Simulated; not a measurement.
**AuCu3-type ScIn3**

**The experiment.** The Crystallography Open Database holds a cell as deposited of cubic ScIn3 (space group Pm-3m), temperature not stated (1983): a = 4.460 Å, 22.18 Å³/atom.

Level of theory: DFT, PBEsol, scalar-relativistic, no spin polarisation; plane waves to 420 eV with PAW datasets, 8×8×8 k-mesh, Gaussian smearing of 0.05 eV. The datasets are the program's generated set soft_2.

```
Sc In
1.0
     4.45336    0.00000    0.00000
     0.00000    4.45336    0.00000
     0.00000    0.00000    4.45336
Sc In
1 3
Direct
  0.00000 0.00000 0.00000
  0.00000 0.50000 0.50000
  0.50000 0.50000 0.00000
  0.50000 0.00000 0.50000
```

The start was a prototype's sites filled with these elements; the Crystallography Open Database holds the compound in this structure.

The cell above was scaled in volume, its shape and atoms being fixed by the lattice's symmetry. Energies are counted from the cell above.

The cell is relaxed to zero pressure at this level.

```json
{"V (Å³/atom)": "21.197", "ΔE (meV/atom)": "7.75", "P from the stress (GPa)": "2.96"}
{"V (Å³/atom)": "21.639", "ΔE (meV/atom)": "1.84", "P from the stress (GPa)": "1.38"}
{"V (Å³/atom)": "22.080", "ΔE (meV/atom)": "0.00", "P from the stress (GPa)": "0.00"}
{"V (Å³/atom)": "22.522", "ΔE (meV/atom)": "1.71", "P from the stress (GPa)": "-1.25"}
{"V (Å³/atom)": "22.963", "ΔE (meV/atom)": "6.72", "P from the stress (GPa)": "-2.38"}
```

Task: Do the energies and the pressures agree? Compare −ΔE/ΔV between neighbouring points (1 meV/Å³ = 0.1602 GPa) with the mean of their pressures.

Result: 
```
interval (Å³/atom)  −ΔE/ΔV (GPa)  mean P (GPa)
    21.20 to 21.64           2.1           2.2
    21.64 to 22.08           0.7           0.7
    22.08 to 22.52          -0.6          -0.6
    22.52 to 22.96          -1.8          -1.8
```
They differ by 0.02 GPa at most.

Task: What do the two routes give for V0, B0 and B0′?

Result: A third-order Birch–Murnaghan fit of the energies: V0 = 22.08 Å³/atom, B0 = 66 GPa, B0′ = 4.4. A polynomial of P in ln V, with B = −dP/d ln V at P = 0: V0 = 22.08 Å³/atom, B0 = 65 GPa, B0′ = 4.5.

B0·V0 = 65.5 GPa × 22.08 Å³ = 9.03 eV/atom sets the scale: near the minimum ΔE ≈ ½ B0 V0 x², with x = V/V0 − 1, and a pressure of 0.7 GPa squeezes the volume by about 1 %. At the ends of the curve: x = −4.0 % predicts 7.2 meV/atom and the run gives 7.8; x = +4.0 % predicts 7.2 meV/atom and the run gives 6.7. Compression costs more and expansion less than the parabola says, since the crystal stiffens as it shrinks; B0′ measures that.

**Against experiment.** PBEsol gives 4.453 Å and 22.08 Å³/atom, −0.4 % in volume (−0.1 % in length) from the database's cell. Agreement this close is partly luck: the calculation is for a static lattice, the crystal has zero-point motion and thermal expansion, roughly 0.9 to 2.1 % in volume at 300 K (room temperature assumed) by Grüneisen's rule, γ·3k_BT/(B0·V0) with γ of 1 to 2.5. The run is a metal.

Run times: 5 of the runs behind this (PBEsol single point; inputs of 4 atoms) needed 3 to 14 s of wall time each (median 3.4 s), on 4 threads (processor not recorded). Launch command: `dft run input.yaml --threads 4 --pin off --max-ram 4096MiB --backend cpu --events-out ev --progress --plain --runs-dir out`. The program was a development build.
